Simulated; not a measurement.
# NiC: the lowest state among those tried

The cell (8 atoms) is NiC as an unrelaxed test cell, picked because its SCF is hard.

```
CELL_PARAMETERS angstrom
4.71118 0.00000 0.00000
0.00000 4.71118 0.00000
0.00000 0.00000 2.35559
ATOMIC_POSITIONS crystal
Ni 0.00903 0.99836 0.01905
C 0.24120 0.24206 0.51795
Ni 0.00887 0.49974 0.00669
C 0.24610 0.76408 0.52442
Ni 0.49607 0.99568 0.03081
C 0.74723 0.24501 0.52715
Ni 0.50172 0.50354 0.02352
C 0.75503 0.75114 0.51064
```

Atoms are numbered from 1 in the order listed.

All numbers below come from DFT, PBE, norm-conserving potentials, plane waves, scalar-relativistic.

| Setting | Value |
| --- | --- |
| Plane-wave cutoff | 1400 eV |
| k-point mesh | 1×1×1 (Γ-centred) |
| Occupations | Fermi–Dirac smearing, 0.1 eV |
| Valence electrons | 88 |

The total moment includes the space between the atomic spheres.

One k-point is far from converged for this cell: the case tests the SCF and predicts nothing for the material.

“Lowest” means lowest among the runs made in this cell. Sign patterns typed on Ni1 Ni3 Ni5 Ni7: +---; other orders that fit weren't typed. No run without spin polarisation was made.

The default search lets the program follow hints of a lower state (another filling of open shells, a soft direction), where it sees any. The standard and full searches can try other orders and fillings too, with no guarantee of the lowest state. With a search on, the program may also reshape the start on open shells. Ends within 0.2 meV/atom and 0.1 μB count as one state.

The cell was converged 6 times from various starts and settings. Describe the lowest state found.

Ferromagnetic, site moments Ni1 0.14, C2 0.63, Ni3 0.23, C4 0.63, Ni5 0.18, C6 0.62, Ni7 0.26, C8 0.63 μB, total 3.94 μB per cell. It was reached from: standard search for lower states [Ni1 -2.00, Ni3 2.00, Ni5 2.00, Ni7 2.00 μB]; full search for lower states [Ni1 -2.00, Ni3 2.00, Ni5 2.00, Ni7 2.00 μB].

Where does this start end: default search for lower states [Ni1 -1.00, Ni3 1.00, Ni5 1.00, Ni7 1.00 μB]?

It converges in 90 iterations to a state 27.7 meV/atom above the lowest: ferromagnetic, site moments Ni1 0.16, C2 0.24, Ni3 0.25, C4 0.23, Ni5 0.21, Ni7 0.29 μB, total 1.94 μB per cell.

Cost: 4 timed runs behind this (PBE single point; inputs of 8 atoms) needed 10 to 36 s of wall time each, on 2 threads (processor not recorded). The program was a development build.
